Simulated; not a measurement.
**TlCl (CsCl type): from bands to localised orbitals**

Aim: build maximally localised Wannier functions for TlCl (CsCl type) from several sets of trial orbitals, and check spreads and centres, and how well the models interpolate the bands. Plan: PBE, anion s p, 4×4×4; PBE, anion s p, 6×6×6; PBE, anion p, 4×4×4; r2SCAN, anion s p, 4×4×4; r2SCAN, anion p, 4×4×4; HSE06, anion s p, 4×4×4 (level, trial orbitals, Wannier mesh).

Computed with an electronic-structure code (plane waves, PAW, unless a step's input says otherwise).

3 further runs of the same task are left out: 3 that didn't finish.

## Step 1: The starting structure

It takes space group Pm-3m (No. 221, cubic). The conventional cell has a = 3.839 Å, b = 3.839 Å, c = 3.839 Å, α = 90.00°, β = 90.00°, γ = 90.00°. Tl (site symmetry m-3m) has 8 Cl at 3.32 Å as nearest neighbours. Around Cl (site symmetry m-3m) lie 8 Tl at 3.32 Å.

Structure file:

```xyz
2
Lattice="3.8388 0.0000 0.0000 0.0000 3.8388 0.0000 0.0000 0.0000 3.8388" Properties=species:S:1:pos:R:3 pbc="T T T"
Tl    0.0000    0.0000    0.0000
Cl    1.9194    1.9194    1.9194
```

The cell was relaxed beforehand with r2SCAN; those runs aren't shown. No run includes spin-orbit coupling, which matters for Tl.

## Step 2: PBE, anion s p, 4×4×4

Input file input.yaml:

```yaml
crystal:
  lattice:
    - [3.8388256296, 0.0, 0.0]
    - [0.0, 3.8388256296, 0.0]
    - [0.0, 0.0, 3.8388256296]
  atoms:
    - { symbol: Tl, position: [0.0, 0.0, 0.0] }
    - { symbol: Cl, position: [0.5, 0.5, 0.5] }
kpoints:
  mp_grid: { grid: [6, 6, 6] }
  band_path:
    path:
      - [[0.0, 0.0, 0.0], [2.499002357458e-51, 0.5, -7.34126663987e-70], [0.5, 0.5, -3.384026536494e-51], [0.0, 0.0, 0.0], [0.5, 0.5, 0.5], [2.499002357458e-51, 0.5, -7.34126663987e-70]]
      - [[0.5, 0.5, 0.5], [0.5, 0.5, -3.384026536494e-51]]
    npoints: 10
hamiltonian:
  xc: pbe
scf:
  occupations: { method: fixed }
  n_extra_bands: 6
output:
  forces: false
  stress: false
  eigenvalues: true
  wannier:
    kmesh: [4, 4, 4]
    projections: [{ species: Cl, l: s, shell: 3 }, { species: Cl, l: p, shell: 3 }]
    minimise: true
    write_hr: true
    conv_tol: 1.0e-08
    max_iter: 3000
  write_density: true
  write_potential: true
  elf: true
  volumetric_format: npy
```

Command:

```console
$ dft run input.yaml --threads 4 --pin off --max-ram 3686MiB --backend cpu --events-out ev --progress --plain --runs-dir out
```

Standard output:

```text
Warning: RAYON_NUM_THREADS=4 ignored (pool sized by the plan → 4); use --threads N
scf.n_extra_bands = 6 over 10 filled bands (N_el = 20.0): the run solves 16 bands
Engine: dft, aarch64-unknown-linux-gnu
Pseudopotentials: kind: paw
Pseudopotential: Tl, paw, valence charge 13, recommended cutoff 420 eV (normal), Tl.paw
Pseudopotential: Cl, paw, valence charge 7, recommended cutoff 420 eV (normal), Cl.paw
Functional definition: PBE
  parameter kappa = 0.804
  parameter beta = 0.06672455060314922
  exchange = pbe_x(kappa = kappa, mu = beta*pi^2/3)
  correlation = pbe_c(beta = beta)
Crystal: 2 atoms, lattice volume = 56.571 Å³
Basis set: ecut = 420 eV, 1141 PW (Γ)
Bands: 16, of which v1, the nominal top of the filled ones, is band 10 counted from 1 (9 counted from 0)
Symmetry: 48 space group operations
Space group: Pm-3m (ITA 221), of the structure as read, at distance tolerance 3.8e-5 Å
k-points: 20 of 216
Non-local potential: Tl, projectors of the file, l = 0: 2, l = 1: 2, l = 2: 2, l = 3: 1
Non-local potential: Cl, projectors of the file, l = 0: 2, l = 1: 2, l = 2: 2
PAW form: soft (Blöchl's): semilocal exchange-correlation on the pseudo side does not see the compensation charge
PAW one-centre angular grid: Tl, 590 points (default); XC on 64 Gauss nodes
PAW one-centre angular grid: Cl, 110 points (default); XC on 64 Gauss nodes
Initial density: superposition of atomic densities (neutral atoms: chi_scale 0, normalization atom), corrected by the library's trained network
Initial wavefunctions: pseudopotential atomic-orbital guess
Functional: x = pbe(κ = 0.804, μ = 0.2195149727645171), c = pbe(β = 0.06672455060314922)
SCF iter   1: F=—  HF=-12525.600647 eV  |F-HF|=—  |Δ(HF+E_count)|=         —  Δρ=4.86e-4  dr2=1.22e-4  ethr=1.77e-3  ⟨swp⟩=4.2  Hψ=1382  notcnv=0  defer=66
preconditioner: auto → none  [insulator: Δε(μ)=2.074 eV  Ē_g=15.273 eV  n_scr=6 (ndim 8)  ℏωp=22.1 eV  f_vac=0.000  ε∞_Penn≈3.1]
SCF iter   2: F=—  HF=-12525.600203 eV  |F-HF|=—  |Δ(HF+E_count)|=   4.44e-4  Δρ=9.75e-4  dr2=1.01e-3  ethr=6.12e-7  ⟨swp⟩=3.0  Hψ=777  notcnv=0  defer=74
SCF iter   3: F=—  HF=-12525.600020 eV  |F-HF|=—  |Δ(HF+E_count)|=   1.83e-4  Δρ=6.22e-4  dr2=4.13e-4  ethr=6.12e-7  ⟨swp⟩=2.0  Hψ=486  notcnv=0  defer=66
SCF iter   4: F=—  HF=-12525.599930 eV  |F-HF|=—  |Δ(HF+E_count)|=   8.92e-5  Δρ=2.73e-4  dr2=7.89e-5  ethr=6.12e-7  ⟨swp⟩=2.0  Hψ=486  notcnv=0  defer=39
SCF iter   5: F=—  HF=-12525.599913 eV  |F-HF|=—  |Δ(HF+E_count)|=   1.72e-5  Δρ=1.30e-4  dr2=8.29e-6  ethr=3.94e-7  ⟨swp⟩=2.0  Hψ=486  notcnv=0  defer=34
SCF iter   6: F=—  HF=-12525.599945 eV  |F-HF|=—  |Δ(HF+E_count)|=   3.16e-5  Δρ=3.03e-4  dr2=9.32e-5  ethr=4.14e-8  ⟨swp⟩=2.0  Hψ=486  notcnv=0  defer=61  recentre
SCF iter   7: F=—  HF=-12525.599919 eV  |F-HF|=—  |Δ(HF+E_count)|=   2.55e-5  Δρ=1.05e-4  dr2=1.11e-5  ethr=4.14e-8  ⟨swp⟩=2.0  Hψ=486  notcnv=0  defer=37
SCF iter   8: F=—  HF=-12525.599916 eV  |F-HF|=—  |Δ(HF+E_count)|=   2.91e-6  Δρ=4.07e-5  dr2=1.72e-6  ethr=4.14e-8  ⟨swp⟩=2.0  Hψ=328  notcnv=0  defer=35
SCF iter   9: F=—  HF=-12525.599916 eV  |F-HF|=—  |Δ(HF+E_count)|=   4.88e-7  Δρ=1.13e-5  dr2=1.30e-7  ethr=8.61e-9  ⟨swp⟩=2.0  Hψ=339  notcnv=0  defer=35
SCF iter  10: F=-12525.599916 eV  HF=-12525.599916 eV  |F-HF|=1.09e-11  |Δ(HF+E_count)|=   3.53e-8  Δρ=1.78e-7  dr2=1.03e-11  ethr=5.00e-10  ⟨swp⟩=8.2  Hψ=1352  notcnv=0
SCF 1 converged in 10 iterations: F = -12525.599916 eV  dr2 = 1.03e-11
NSCF: frozen V_eff on 62 k-points
NSCF: frozen V_eff on 13 k-points
the Wannier pass solved 13 of the 64 points of its mesh, and has the states at the others by symmetry: states obtained by the crystal's operations at points that were solved too leave a residual of 2.28e-13 eV (read by the count's bands and the next), within 4.17e-6 eV
SCF converged after 10 iterations
Free energy (F): -12525.599916 eV
Harris-Foulkes:  -12525.599916 eV  (|F-HF|=1.09e-11)
Internal energy: -12525.599916 eV  (E = F + TS)
E sigma→0 (E₀):  -12525.599916 eV
Fermi energy:    5.164989 eV
--- Per-component energies (eV) ---
  E_band       = -39.486424
  E_kinetic    = 492.347917
  E_local      = -1194.171979  (includes V_loc(G=0)·N_el)
  E_nonlocal   = 346.410213
  E_hartree    = 423.024546
  E_xc         = -338.450257
  E_vxc        = -264.462788  (∫ρ·V_xc dr)
  E_paw        = -10820.951279  (= ΣΔE_a)
  E_vpaw       = -265.659059  (= ΣTr[D̂ρ^β])
  E_aug_tail   = 0.000124  (compensation charges beyond the density's cutoff)
  E_ewald      = -1433.809200
  E_smearing   = -0.000000  (= −TS)
  E_closure    = 0.000000  (closes the sum)
  Σ components = -12525.599916   (vs F -12525.599916, Δ=0.00e0)
--- Band table (eV; the first three rows and the last of 20) ---
  k-point 0: bands = ["-8.5992", "-4.7750", "-4.7750", "-4.5327", "-4.5327", "-4.5327", "0.6192", "3.6487", "3.6487", "3.6487", "12.9643", "12.9643", "12.9684", "12.9684", "12.9684", "17.6560"]
  k-point 1: bands = ["-8.5401", "-4.7715", "-4.7314", "-4.5530", "-4.5530", "-4.5309", "0.3824", "3.7497", "3.7497", "3.8737", "10.7997", "12.6511", "12.6511", "13.1302", "14.5760", "18.9419"]
  k-point 2: bands = ["-8.4161", "-4.7643", "-4.6479", "-4.5928", "-4.5928", "-4.5272", "-0.0549", "3.9633", "3.9633", "4.5284", "8.4996", "12.0236", "12.0236", "13.5680", "16.7980", "17.4815"]
  k-point 19: bands = ["-8.0537", "-4.7120", "-4.7120", "-4.7120", "-4.4631", "-4.4631", "3.0103", "3.1601", "3.1601", "3.1601", "7.7118", "7.7118", "7.7118", "17.9773", "17.9773", "17.9773"]
Wannier search: line search 1 of at most 3000: gauge-dependent spread (as the search counts it) 1.4446266 Å², largest recent change 4.9e-3 Å² and fall left 7.4e-7 Å² against conv_tol 1.0e-8 Å², 0 stops escaped
```

It took 1.1 s on 4 threads of Arm Neoverse V1, shared host; peak memory 0.29 GiB.

wannier.win names the bands that the functions span: 1, combinations of 7-10 (counted from 1; 10 are filled). Combinations are drawn from entangled bands, so such a model needn't follow any one band.

The head of wannier.spreads.toml:

```toml
omega_i_ang2 = 4.88269287763994
omega_d_ang2 = 0.00031731689187254613
omega_od_ang2 = 0.7720192345960168
omega_total_ang2 = 5.655029429127829
least_projectability = 0.8922661218514545
b_vectors_match_mmn = true
n_iter = 69
converged = true
rejected_fitted_steps = 0
```

The functions (centres in Å, on-site energies from the top of the filled bands):

```tsv
n	x	y	z	spread (Å²)	on-site (eV)	nearest atoms	distance (Å)
1	1.662	1.662	1.662	1.400	-4.925	Cl2	0.45
2	1.838	1.838	2.346	1.418	-4.725	Cl2	0.44
3	2.346	1.838	1.838	1.418	-4.725	Cl2	0.44
4	1.838	2.346	1.838	1.418	-4.725	Cl2	0.44
```

The largest hoppings ⟨m, 0|H|n, R⟩, one of each Hermitian pair (signs follow the phases of the functions):

```tsv
m	n	R	distance (Å)	t (eV)
1	3	0 0 0	0.73	-2.945
1	4	0 0 0	0.73	-2.945
1	2	0 0 0	0.73	-2.945
3	4	0 0 0	0.72	-2.848
2	3	0 0 0	0.72	-2.848
2	4	0 0 0	0.72	-2.848
2	2	0 0 1	3.84	0.251
3	3	1 0 0	3.84	0.251
```

Interpolated bands at the corners of the path, eV from the top of the filled bands:

```tsv
point	e1	e2	e3	e4
Γ	-13.76	-1.52	-1.52	-1.52
X	-13.52	-3.21	-1.09	-1.09
M	-13.41	-2.97	-2.97	-1.04
Γ	-13.76	-1.52	-1.52	-1.52
R	-13.22	-2.00	-2.00	-2.00
X	-13.52	-3.21	-1.09	-1.09
R	-13.22	-2.00	-2.00	-2.00
M	-13.41	-2.97	-2.97	-1.04
```

Along the path each interpolated band stays within 0.01, 2.12, 0.55, 0.57 eV of the nearest computed level, from the lowest band up.

Misses of an eV or more mean that the model does not follow those bands.

Density in a lattice plane of the grid's cell (edges 3.84 and 3.84 Å, at 0.000 of the third edge), which holds Tl.

Values in e/Å³, 12 rows by 12 columns:
```
6.18 4.49 2.09 0.64 0.19 0.07 0.04 0.07 0.19 0.64 2.09 4.49
2.73 2.09 1.04 0.36 0.13 0.05 0.03 0.05 0.13 0.36 1.04 2.09
0.80 0.64 0.36 0.16 0.07 0.04 0.03 0.04 0.07 0.16 0.36 0.64
0.23 0.19 0.13 0.07 0.05 0.04 0.03 0.04 0.05 0.07 0.13 0.19
0.07 0.07 0.05 0.04 0.04 0.04 0.04 0.04 0.04 0.04 0.05 0.07
0.04 0.04 0.03 0.03 0.03 0.04 0.04 0.04 0.03 0.03 0.03 0.04
0.07 0.07 0.05 0.04 0.04 0.04 0.04 0.04 0.04 0.04 0.05 0.07
0.23 0.19 0.13 0.07 0.05 0.04 0.03 0.04 0.05 0.07 0.13 0.19
0.80 0.64 0.36 0.16 0.07 0.04 0.03 0.04 0.07 0.16 0.36 0.64
2.73 2.09 1.04 0.36 0.13 0.05 0.03 0.05 0.13 0.36 1.04 2.09
6.18 4.49 2.09 0.64 0.19 0.07 0.04 0.07 0.19 0.64 2.09 4.49
9.05 6.18 2.73 0.80 0.23 0.07 0.04 0.07 0.23 0.80 2.73 6.18
```
Columns run along the first of these edges and rows up along the second, over one cell in 12 and 12 even steps from the bottom left corner. Atoms in the plane (fractional): Tl at (0.00, 0.00).

ELF in the same plane.

Values, 12 rows by 12 columns:
```
0.02 0.10 0.36 0.42 0.32 0.12 0.03 0.12 0.32 0.42 0.36 0.10
0.27 0.36 0.43 0.37 0.24 0.07 0.03 0.07 0.24 0.37 0.43 0.36
0.44 0.42 0.37 0.28 0.12 0.04 0.02 0.04 0.12 0.28 0.37 0.42
0.34 0.32 0.24 0.12 0.05 0.03 0.02 0.03 0.05 0.12 0.24 0.32
0.14 0.12 0.07 0.04 0.03 0.02 0.03 0.02 0.03 0.04 0.07 0.12
0.03 0.03 0.03 0.02 0.02 0.03 0.03 0.03 0.02 0.02 0.03 0.03
0.14 0.12 0.07 0.04 0.03 0.02 0.03 0.02 0.03 0.04 0.07 0.12
0.34 0.32 0.24 0.12 0.05 0.03 0.02 0.03 0.05 0.12 0.24 0.32
0.44 0.42 0.37 0.28 0.12 0.04 0.02 0.04 0.12 0.28 0.37 0.42
0.27 0.36 0.43 0.37 0.24 0.07 0.03 0.07 0.24 0.37 0.43 0.36
0.02 0.10 0.36 0.42 0.32 0.12 0.03 0.12 0.32 0.42 0.36 0.10
0.33 0.02 0.27 0.44 0.34 0.14 0.03 0.14 0.34 0.44 0.27 0.02
```
Columns run along the first of these edges and rows up along the second, over one cell in 12 and 12 even steps from the bottom left corner. Atoms in the plane (fractional): Tl at (0.00, 0.00).

Both are smooth fields of the valence electrons: close to the nuclei they are not physical.

Outside the cores ELF peaks at 0.87 in the shell around Cl, 0.8 Å from Cl.

## Step 3: PBE, anion s p, 6×6×6

Edit input.yaml of step 2 so:

```diff
@@ -25,3 +25,3 @@
   wannier:
-    kmesh: [4, 4, 4]
+    kmesh: [6, 6, 6]
     projections: [{ species: Cl, l: s, shell: 3 }, { species: Cl, l: p, shell: 3 }]
```

Command:

```console
$ dft run input.yaml --threads 4 --pin off --max-ram 3686MiB --backend cpu --events-out ev --progress --plain --runs-dir out
```

Standard output, cut to the lines that bear on the results:

```text
Warning: RAYON_NUM_THREADS=4 ignored (pool sized by the plan → 4); use --threads N
scf.n_extra_bands = 6 over 10 filled bands (N_el = 20.0): the run solves 16 bands
[...]
[... 4 set-up lines as earlier in the session ...]
[...]
Crystal: 2 atoms, lattice volume = 56.571 Å³
Basis set: ecut = 420 eV, 1141 PW (Γ)
Bands: 16, of which v1, the nominal top of the filled ones, is band 10 counted from 1 (9 counted from 0)
[... 2 set-up lines as earlier in the session ...]
k-points: 20 of 216
[...]
SCF iter   1: F=—  HF=-12525.600647 eV  |F-HF|=—  |Δ(HF+E_count)|=         —  Δρ=4.86e-4  dr2=1.22e-4  ethr=1.77e-3  ⟨swp⟩=4.2  Hψ=1382  notcnv=0  defer=66
[...]
SCF iter  10: F=-12525.599916 eV  HF=-12525.599916 eV  |F-HF|=1.09e-11  |Δ(HF+E_count)|=   3.53e-8  Δρ=1.78e-7  dr2=1.03e-11  ethr=5.00e-10  ⟨swp⟩=8.2  Hψ=1352  notcnv=0
[...]
NSCF: frozen V_eff on 62 k-points
NSCF: frozen V_eff on 23 k-points
the Wannier pass solved 23 of the 216 points of its mesh, and has the states at the others by symmetry: states obtained by the crystal's operations at points that were solved too leave a residual of 1.64e-13 eV (read by the count's bands and the next), within 4.76e-6 eV
SCF converged after 10 iterations
Free energy (F): -12525.599916 eV
[...]
E sigma→0 (E₀):  -12525.599916 eV
Fermi energy:    5.164989 eV
[...]
--- Band table (eV; the first three rows and the last of 20) ---
  k-point 0: bands = ["-8.5992", "-4.7750", "-4.7750", "-4.5327", "-4.5327", "-4.5327", "0.6192", "3.6487", "3.6487", "3.6487", "12.9643", "12.9643", "12.9684", "12.9684", "12.9684", "17.6560"]
[...]
Wannier search: line search 1 of at most 3000: gauge-dependent spread (as the search counts it) 1.4757680 Å², largest recent change 1.0e-2 Å² and fall left 4.5e-6 Å² against conv_tol 1.0e-8 Å², 0 stops escaped
WARN: <dir> 116 periodic images of 116 elements of H(R) lie 4.88e-4 to 1.95e-3 Å beyond their element's nearest image, near the 9.77e-4 Å window within which an element is shared among its images; whether they share it moves the interpolated H(k) by 1.4e-2 eV (Frobenius norm, root mean [...]
```

Run time: 1.4 s. Hardware: 4 threads of Arm Neoverse V1, shared host; peak memory 0.31 GiB.

wannier.win names the bands that the functions span: 1, combinations of 7-10 (counted from 1; 10 are filled). Combinations are drawn from entangled bands, so such a model needn't follow any one band.

The head of wannier.spreads.toml:

```toml
omega_i_ang2 = 5.536007976093856
omega_d_ang2 = 0.00028019308314248685
omega_od_ang2 = 0.7777320078575959
omega_total_ang2 = 6.314020177034594
least_projectability = 0.8511618630344892
b_vectors_match_mmn = true
n_iter = 45
converged = true
rejected_fitted_steps = 0
```

The functions (centres in Å, on-site energies from the top of the filled bands):

```tsv
n	x	y	z	spread (Å²)	on-site (eV)	nearest atoms	distance (Å)
1	1.667	1.667	1.667	1.568	-4.858	Cl2	0.44
2	1.839	1.838	2.338	1.582	-4.734	Cl2	0.43
3	2.338	1.838	1.838	1.582	-4.735	Cl2	0.43
4	1.838	2.338	1.838	1.582	-4.734	Cl2	0.43
```

Along the path each interpolated band stays within 0.01, 2.12, 0.57, 0.60 eV of the nearest computed level, from the lowest band up.

Misses of an eV or more mean that the model does not follow those bands.

## Step 4: PBE, anion p, 4×4×4

Edit input.yaml of step 3 so:

```diff
@@ -25,4 +25,4 @@
   wannier:
-    kmesh: [6, 6, 6]
-    projections: [{ species: Cl, l: s, shell: 3 }, { species: Cl, l: p, shell: 3 }]
+    kmesh: [4, 4, 4]
+    projections: [{ species: Cl, l: p, shell: 3 }]
     minimise: true
@@ -31,5 +31 @@
     max_iter: 3000
-  write_density: true
-  write_potential: true
-  elf: true
-  volumetric_format: npy
```

Command:

```console
$ dft run input.yaml --threads 4 --pin off --max-ram 3686MiB --backend cpu --events-out ev --progress --plain --runs-dir out
```

Standard output, cut to the lines that bear on the results:

```text
Warning: RAYON_NUM_THREADS=4 ignored (pool sized by the plan → 4); use --threads N
scf.n_extra_bands = 6 over 10 filled bands (N_el = 20.0): the run solves 16 bands
[...]
[... 4 set-up lines as earlier in the session ...]
[...]
Crystal: 2 atoms, lattice volume = 56.571 Å³
Basis set: ecut = 420 eV, 1141 PW (Γ)
Bands: 16, of which v1, the nominal top of the filled ones, is band 10 counted from 1 (9 counted from 0)
[... 2 set-up lines as earlier in the session ...]
k-points: 20 of 216
[...]
SCF iter   1: F=—  HF=-12525.600647 eV  |F-HF|=—  |Δ(HF+E_count)|=         —  Δρ=4.86e-4  dr2=1.22e-4  ethr=1.77e-3  ⟨swp⟩=4.2  Hψ=1382  notcnv=0  defer=66
[...]
SCF iter  10: F=-12525.599916 eV  HF=-12525.599916 eV  |F-HF|=1.09e-11  |Δ(HF+E_count)|=   3.53e-8  Δρ=1.78e-7  dr2=1.03e-11  ethr=5.00e-10  ⟨swp⟩=8.2  Hψ=1352  notcnv=0
[...]
NSCF: frozen V_eff on 62 k-points
NSCF: frozen V_eff on 13 k-points
the Wannier pass solved 13 of the 64 points of its mesh, and has the states at the others by symmetry: states obtained by the crystal's operations at points that were solved too leave a residual of 2.28e-13 eV (read by the count's bands and the next), within 4.17e-6 eV
SCF converged after 10 iterations
Free energy (F): -12525.599916 eV
[...]
E sigma→0 (E₀):  -12525.599916 eV
Fermi energy:    5.164989 eV
[...]
--- Band table (eV; the first three rows and the last of 20) ---
  k-point 0: bands = ["-8.5992", "-4.7750", "-4.7750", "-4.5327", "-4.5327", "-4.5327", "0.6192", "3.6487", "3.6487", "3.6487", "12.9643", "12.9643", "12.9684", "12.9684", "12.9684", "17.6560"]
[...]
Wannier search: line search 1 of at most 3000: gauge-dependent spread (as the search counts it) 0.0318188 Å², largest recent change 6.9e-18 Å² and fall left 2.8e-23 Å² against conv_tol 1.0e-8 Å², 0 stops escaped
```

It took 1.1 s on 4 threads of Arm Neoverse V1, shared host; peak memory 0.29 GiB.

wannier.win, as written (k points left out):

```
! dft wannier90 interface
! projections by site (counted from 0) and shell: 1 3P
! states of the run's bands (counted from 1): combinations of 7-10
! their least projectability: 0.8919
num_bands = 3
num_wann  = 3
num_iter  = 2000
conv_tol = 1e-8
conv_window = 5
guiding_centres = true
write_hr = true

begin unit_cell_cart
Ang
  3.8388256296  0.0  0.0
  0.0  3.8388256296  0.0
  0.0  0.0  3.8388256296
end unit_cell_cart

begin atoms_frac
Tl  0.0  0.0  0.0
Cl  0.5  0.5  0.5
end atoms_frac

mp_grid = 4 4 4
```

wannier.win names the bands that the functions span: combinations of 7-10 (counted from 1; 10 are filled). Combinations are drawn from entangled bands, so such a model needn't follow any one band.

The head of wannier.spreads.toml:

```toml
omega_i_ang2 = 5.456057406720408
omega_d_ang2 = 0.00000000000000000000000000019432903981016731
omega_od_ang2 = 0.03181877018067382
omega_total_ang2 = 5.487876176901082
least_projectability = 0.8919002386487778
b_vectors_match_mmn = true
n_iter = 5
converged = true
rejected_fitted_steps = 0
```

The functions (centres in Å, on-site energies from the top of the filled bands):

```tsv
n	x	y	z	spread (Å²)	on-site (eV)	nearest atoms	distance (Å)
1	1.919	1.919	1.919	1.829	-1.870	Cl2	0.00
2	1.919	1.919	1.919	1.829	-1.870	Cl2	0.00
3	1.919	1.919	1.919	1.829	-1.870	Cl2	0.00
```

Interpolated bands at the corners of the path, eV from the top of the filled bands:

```tsv
point	e1	e2	e3
Γ	-1.52	-1.52	-1.52
X	-3.21	-1.09	-1.09
M	-2.97	-2.97	-1.04
Γ	-1.52	-1.52	-1.52
R	-2.00	-2.00	-2.00
X	-3.21	-1.09	-1.09
R	-2.00	-2.00	-2.00
M	-2.97	-2.97	-1.04
```

Along the path each interpolated band stays within 2.12, 0.54, 0.61 eV of the nearest computed level, from the lowest band up.

Misses of an eV or more mean that the model does not follow those bands.

(Continued in part 2 of 2.)
